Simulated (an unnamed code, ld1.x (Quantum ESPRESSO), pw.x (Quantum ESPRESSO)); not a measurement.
**Equation-of-state test of one TM potential (osmium (Os))**

ld1.x (Quantum ESPRESSO) 7.5 input, shortened:

```
&input
   title='Os', zed=76., rel=1, dft='PBE', iswitch=3,
   config='[Xe] 4f14 5d6 6s2 6p0'
 /
 &inputp
   pseudotype=2, tm=.true., lloc=-2, rcloc=2.65,
   nlcc=.false.
 /
3
6S  1  0   2.00   0.00  1.80  1.80  0.0
6P  2  1   0.00   0.00  3.50  3.50  0.0
5D  3  2   6.00   0.00  1.55  1.55  0.0
 &test
   configts(1)='5d6 6s2 6p0'
 /
```

Crystal test: bcc Os in pw.x 7.5, no spin, 15³ k-points, Fermi–Dirac smearing 0.01 Ry, cutoffs 100/400 Ry. The reference is all-electron LAPW (unnamed code) with the same functional, mesh and smearing; V0 and B0 come from Birch–Murnaghan fits to the pressures at five volumes. Errors are pseudo minus all-electron; Δ is the rms difference of the E(V) curves that follow from these fits, minima aligned, over ±6 % about the mean V0. Mesh and smearing are coarse, so the numbers serve the comparison and aren't converged zero-temperature values; the lattice is a test structure that the element need not adopt.

All-electron: a0 = 3.093 Å (V0 = 14.79 Å³/atom), B0 = 347.4 GPa.

Q: How far does the potential miss the all-electron equation of state?

A: mean pressure error (GPa): +9.65; a0 (Å): 3.120; a0 error (%): +0.88; B0 error (%): -1.8; Δ (meV/atom): 29.8. The largest radius (3.50 bohr) exceeds half the bond length (2.53 bohr), so the spheres overlap, which is one possible source of error among others. This is a poor potential for the solid.

| V (Å³/atom) | P all-electron (GPa) | P pseudo (GPa) |
| --- | --- | --- |
| 14.054 | 20.14 | 31.88 |
| 14.424 | 9.33 | 19.91 |
| 14.794 | -0.02 | 9.52 |
| 15.164 | -8.10 | 0.52 |
| 15.534 | -15.08 | -7.29 |

Q: At the middle volume, how do free energy and pressure move when the wave cutoff is lowered (ecutrho kept at four times it)?

A:

```
cutoff (Ry)  shift of F (meV/atom)  shift of P (GPa)
         45                  +47.2             +0.11
         60                  +20.8             -0.70
         80                   +3.1             +0.17
```

The run at the middle volume (120 k-points, 7 iterations) took about 30 s on one core of a shared host (Neoverse-V1, 32 threads, 247 GiB, load 36).
